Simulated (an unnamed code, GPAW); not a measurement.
## A script for Rb$_{3}$Sb (GLLB-SC)

These are simulated results from GPAW 26.7.0, not measurements. The cell was built from a prototype and was relaxed with r2SCAN in plane waves (unnamed code). Not every such cell is a known phase. All runs are without spin polarisation.

The symmetry is Fm-3m (No. 225, cubic); a = 8.836 Å in the conventional setting, 43.12 Å³ an atom. Rb has 4 Rb at 3.83 Å and 4 Sb at 3.83 Å; Rb has 8 Rb at 3.83 Å and 6 Sb at 4.42 Å; Sb has 14 Rb at 3.83–4.42 Å.

GLLB-SC is a model potential. Its fundamental gap is the Kohn-Sham gap plus a derivative discontinuity, which the script evaluates at the band edges among the listed k points. Its total energy isn't variational and serves nothing here.

The script, run.py:

```python
import json
from ase import Atoms
from gpaw import GPAW, PW, FermiDirac

atoms = Atoms(['Rb', 'Rb', 'Rb', 'Sb'],
              cell=[[-0.0, 4.41816, 4.41816], [4.41816, -0.0, 4.41816], [4.41816, 4.41816, -0.0]],
              scaled_positions=[[0.25, 0.25, 0.25], [0.75, 0.75, 0.75], [0.5, 0.5, 0.5], [0.0, -0.0, 0.0]],
              pbc=True)
calc = GPAW(mode=PW(400), xc='GLLBSC', kpts={'size': (4, 4, 4), 'gamma': True},
            occupations=FermiDirac(0.02), maxiter=100, legacy_gpaw=True, txt='gpaw.txt')
atoms.calc = calc
res = {'energy': atoms.get_potential_energy(force_consistent=True)}
res['electrons'] = calc.get_number_of_electrons()
res['k'] = calc.get_ibz_k_points().tolist()
res['levels'] = [calc.get_eigenvalues(kpt=i).tolist() for i in range(len(res['k']))]
points = [[0.0, 0.0, 0.0], [0.5, 0.0, 0.5], [0.625, 0.25, 0.625], [0.375, 0.375, 0.75], [0.5, 0.5, 0.5], [0.5, 0.25, 0.75], [0.0, 0.5, 0.5]]
bands = calc.fixed_density(kpts=points, symmetry='off', nbands=round(res['electrons']) // 2 + 6, convergence={'bands': -2}, txt='bands.txt')
res['points'] = [bands.get_eigenvalues(kpt=i).tolist() for i in range(len(points))]
homo, lumo = bands.get_homo_lumo()
potential = calc.hamiltonian.xc.response.calculate_discontinuity_potential(homo, lumo)
res['discontinuity'] = bands.hamiltonian.xc.response.calculate_discontinuity(potential)
json.dump(res, open('results.json', 'w'))
print('free energy (eV):', round(res['energy'], 5))
```

Command: `python run.py`.

The log gpaw.txt, trimmed of paths, versions and times, then the last line on the terminal. An iter line gives the energy in eV and the logarithms of the changes of orbitals (plane waves alone) and density (c: converged):

```
___ ___ ___ _ _ _
 |   |   |_  | | | |

 | | | | | . | | | |

 |__ |  _|___|_____|  26.7.0
 |___|_|

Input parameters:
  kpts: {gamma: True,
         size: (4, 4, 4)}
  maxiter: 100
  mode: {ecut: 400.0,
         name: pw}
  occupations: {fixmagmom: False,
                name: fermi-dirac,
                width: 0.02}
  xc: GLLBSC

System changes: positions, numbers, cell, pbc, initial_charges, initial_magmoms

Initialize ...

species:
  Rb:
    name:    Rubidium
    Z:       37.0
    valence: 9
    core:    28
    charge:  0.0  # [|e|]
    compensation charges:
      type: gauss
      rc: 0.38  # [Å]
      lmax: 2
    cutoffs:
      filter: 2.43  # [Å]
      core: 1.99  # [Å]
    projectors
    | kind |    occ | energy [eV] | rcut [Å] |

    |------|--------|-------------|----------|

    |   4s |  2.000 |     -31.799 |    1.376 |

    |   5s |  1.000 |      -3.005 |    1.376 |

    |   4p |  6.000 |     -15.869 |    1.270 |

    |    p |        |      11.343 |    1.270 |

    |    d |        |       0.000 |    1.217 |

    Using partial waves for Rb as LCAO basis

  Sb:
    name:    Antimony
    Z:       51.0
    valence: 15
    core:    36
    charge:  0.0  # [|e|]
    compensation charges:
      type: gauss
      rc: 0.36  # [Å]
      lmax: 2
    cutoffs:
      filter: 2.23  # [Å]
      core: 2.23  # [Å]
    projectors
    | kind |    occ | energy [eV] | rcut [Å] |

    |------|--------|-------------|----------|

    |   5s |  2.000 |     -14.453 |    1.154 |

    |   5p |  3.000 |      -6.823 |    1.233 |

    |   4d | 10.000 |     -35.067 |    1.196 |

    |    s |        |      12.758 |    1.154 |

    |    p |        |      20.389 |    1.233 |

    |    d |        |      -7.855 |    1.196 |

    Using partial waves for Sb as LCAO basis

Reference energy: -419361.196746  # eV

Spin-paired calculation

Convergence criteria:
 Maximum [total energy] change in last 3 cyles: 0.0005 eV / valence electron
 Maximum integral of absolute [dens]ity change: 0.0001 electrons / valence electron
 Maximum integral of absolute [eigenst]ate change: 4e-08 eV^2 / valence electron
 Maximum number of scf [iter]ations: 100
 (Square brackets indicate name in SCF output, whereas a 'c' in
 the SCF output indicates the quantity has converged.)

Symmetries present (total): 48

  ( 1  0  0)  ( 1  0  0)  ( 1  0  0)  ( 1  0  0)  ( 1  0 -1)  ( 1  0 -1)
  ( 1  0 -1)  ( 1 -1  0)  ( 0  1  0)  ( 0  0  1)  ( 1  0  0)  ( 1 -1  0)
  ( 1 -1  0)  ( 1  0 -1)  ( 0  0  1)  ( 0  1  0)  ( 1 -1  0)  ( 1  0  0)

  ( 1  0 -1)  ( 1  0 -1)  ( 1 -1  0)  ( 1 -1  0)  ( 1 -1  0)  ( 1 -1  0)
  ( 0  1 -1)  ( 0  0 -1)  ( 1  0  0)  ( 1  0 -1)  ( 0 -1  1)  ( 0 -1  0)
  ( 0  0 -1)  ( 0  1 -1)  ( 1  0 -1)  ( 1  0  0)  ( 0 -1  0)  ( 0 -1  1)

  ( 0  1  0)  ( 0  1  0)  ( 0  1  0)  ( 0  1  0)  ( 0  1 -1)  ( 0  1 -1)
  ( 1  0  0)  ( 0  1 -1)  ( 0  0  1)  (-1  1  0)  ( 1  0 -1)  ( 0  1  0)
  ( 0  0  1)  (-1  1  0)  ( 1  0  0)  ( 0  1 -1)  ( 0  0 -1)  (-1  1  0)

  ( 0  1 -1)  ( 0  1 -1)  ( 0  0  1)  ( 0  0  1)  ( 0  0  1)  ( 0  0  1)
  ( 0  0 -1)  (-1  1  0)  ( 1  0  0)  ( 0  1  0)  ( 0 -1  1)  (-1  0  1)
  ( 1  0 -1)  ( 0  1  0)  ( 0  1  0)  ( 1  0  0)  (-1  0  1)  ( 0 -1  1)
[... 3 lines left out ...]
  ( 0  1 -1)  ( 1  0 -1)  (-1  0  0)  ( 0 -1  0)  ( 0 -1  0)  (-1  0  1)

  ( 0 -1  1)  ( 0 -1  1)  ( 0 -1  0)  ( 0 -1  0)  ( 0 -1  0)  ( 0 -1  0)
  ( 0 -1  0)  (-1  0  1)  ( 1 -1  0)  ( 0  0 -1)  ( 0 -1  1)  (-1  0  0)
  ( 1 -1  0)  ( 0  0  1)  ( 0 -1  1)  (-1  0  0)  ( 1 -1  0)  ( 0  0 -1)

  (-1  1  0)  (-1  1  0)  (-1  1  0)  (-1  1  0)  (-1  0  1)  (-1  0  1)
  ( 0  1  0)  ( 0  1 -1)  (-1  0  1)  (-1  0  0)  ( 0  0  1)  ( 0 -1  1)
  ( 0  1 -1)  ( 0  1  0)  (-1  0  0)  (-1  0  1)  ( 0 -1  1)  ( 0  0  1)

  (-1  0  1)  (-1  0  1)  (-1  0  0)  (-1  0  0)  (-1  0  0)  (-1  0  0)
  (-1  1  0)  (-1  0  0)  ( 0  0 -1)  ( 0 -1  0)  (-1  1  0)  (-1  0  1)
  (-1  0  0)  (-1  1  0)  ( 0 -1  0)  ( 0  0 -1)  (-1  0  1)  (-1  1  0)

64 k-points: 4 x 4 x 4 Monkhorst-Pack grid + [1/8,1/8,1/8]
8 k-points in the irreducible part of the Brillouin zone
       k-points in crystal coordinates                weights
   0:     0.00000000    0.00000000    0.00000000          1/64
   1:     0.25000000    0.25000000    0.00000000          6/64
   2:     0.25000000    0.25000000    0.25000000          8/64
   3:     0.50000000    0.25000000   -0.25000000          6/64
   4:     0.50000000    0.25000000    0.25000000         12/64
   5:     0.50000000    0.50000000    0.00000000          3/64
   6:     0.50000000    0.50000000    0.25000000         24/64
   7:     0.50000000    0.50000000    0.50000000          4/64

Wave functions: Plane wave expansion
  Cutoff energy: 400.000 eV
  Number of coefficients (min, max): 3119, 3156
  Pulay-stress correction: 0.000000 eV/Ang^3 (de/decut=0.000000)
  Using FFTW library
  ScaLapack parameters: grid=1x1, blocksize=None
  Wavefunction extrapolation:
    Improved wavefunction reuse through dual PAW basis

Occupation numbers: Fermi-Dirac:
  width: 0.0200  # eV

Eigensolver
   Davidson(niter=2)

Densities:
  Coarse grid: 30*30*30 grid
  Fine grid: 60*60*60 grid
  Total Charge: 0.000000

Density mixing:
  Method: separate
  Backend: msr1
  Linear mixing parameter: 0.05
  old densities: 10
  Width of damping distribution: 1.1
  Damping of long wavelength oscillations: 20

Hamiltonian:
  XC and Coulomb potentials evaluated on a 60*60*60 grid
  Using the GLLBSC Exchange-Correlation functional
  External potential:
    NoExternalPotential

XC parameters: GLLBSC functional being used consists of
  -----------------------------------------------------------------------
  | Weight | Module     | Description                                   |

  -----------------------------------------------------------------------
  |  1.000 | SCREENING  | GGA_X_PBE_SOL with 2 nearest neighbor stencil |

  |  1.000 | RESPONSE   | eps=0.0500 eV                                 |

  |  1.000 | XC         | GGA_C_PBE_SOL with 2 nearest neighbor stencil |

  -----------------------------------------------------------------------

Total number of cores used: 1

Number of atoms: 4
Number of atomic orbitals: 24
Number of bands in calculation: 24
Number of valence electrons: 42
Bands to converge: occupied

... initialized

Initializing position-dependent things.

Density initialized from atomic densities
Creating initial wave functions:
  24 bands from LCAO basis set
Positions:
   0 Rb     2.209080    2.209080    2.209080    ( 0.0000,  0.0000,  0.0000)
   1 Rb     6.627240    6.627240    6.627240    ( 0.0000,  0.0000,  0.0000)
   2 Rb     4.418160    4.418160    4.418160    ( 0.0000,  0.0000,  0.0000)
   3 Sb     0.000000    0.000000    0.000000    ( 0.0000,  0.0000,  0.0000)

Unit cell:
           periodic     x           y           z      points  spacing
  1. axis:    yes   -0.000000    4.418160    4.418160    30     0.1701
  2. axis:    yes    4.418160   -0.000000    4.418160    30     0.1701
  3. axis:    yes    4.418160    4.418160   -0.000000    30     0.1701

  Lengths:   6.248222   6.248222   6.248222
  Angles:   60.000000  60.000000  60.000000

Effective grid spacing dv^(1/3) = 0.1856

iter:   1   -16.802016
iter:   2   -14.374602   -1.41  -1.13
iter:   3   -10.393629   -0.73  -1.14
iter:   4   -10.571491   -2.01  -1.16
iter:   5    -9.979221   -1.71  -1.18
iter:   6    -9.407641   -2.60  -1.58
iter:   7    -9.400107   -3.53  -1.89
iter:   8    -9.405438c  -3.88  -2.25
iter:   9    -9.413604c  -4.55  -3.02
iter:  10    -9.406770c  -5.76  -3.56
iter:  11    -9.407160c  -6.93  -4.01c
iter:  12    -9.407295c  -7.76c -4.17c

Converged after 12 iterations.

Energy contributions relative to reference atoms: (reference = -419361.196746)

Kinetic:         +5.556947
Potential:       -0.615185
External:        +0.000000
XC:             -14.291001
Entropy (-ST):   -0.000000
Local:           -0.058055
SIC:             +0.000000
--------------------------
Free energy:     -9.407295
Extrapolated:    -9.407295

GLLBSC response reference energy: 2.50018 eV (from HOMO)

Showing only first 2 kpts
 Kpt  Band  Eigenvalues  Occupancy
  0    19      2.36361    2.00000
  0    20      2.36361    2.00000
  0    21      4.04349    0.00000
  0    22      7.00325    0.00000

  1    19      2.43513    2.00000
  1    20      2.43514    2.00000
  1    21      5.14901    0.00000
  1    22      5.89433    0.00000

Fermi level: 3.59771

Gap: 1.543 eV
Transition (v -> c):
  (s=0, k=5, n=20, [0.50, 0.50, 0.00]) -> (s=0, k=0, n=21, [0.00, 0.00, 0.00])
Direct/indirect transitions are different
Direct gap: 1.680 eV
Transition at: (s=0, k=0, n=20, [0.00, 0.00, 0.00])

free energy (eV): -9.40729
```

The gap in the log is over the mesh alone; results.json adds the listed points. GLLB-SC gives a gap of 2.45 eV (1.543 eV Kohn-Sham over the listed points plus 0.905 eV discontinuity). On the same cell, plane-wave PBE (unnamed code, 6×6×6 k points and the special points) gives a gap of 0.53 eV and r2SCAN a gap of 1.05 eV; on shared hosts these took about 5 and 12 core-seconds on the 4-atom cell. Spin-orbit coupling, left out in all these runs, can cut or reorder the gap by tenths of an eV, up to about 1 eV with Pb or Bi.

No spin-orbit coupling is included; it can move band edges with weight on the heavy atoms by tenths of an eV.
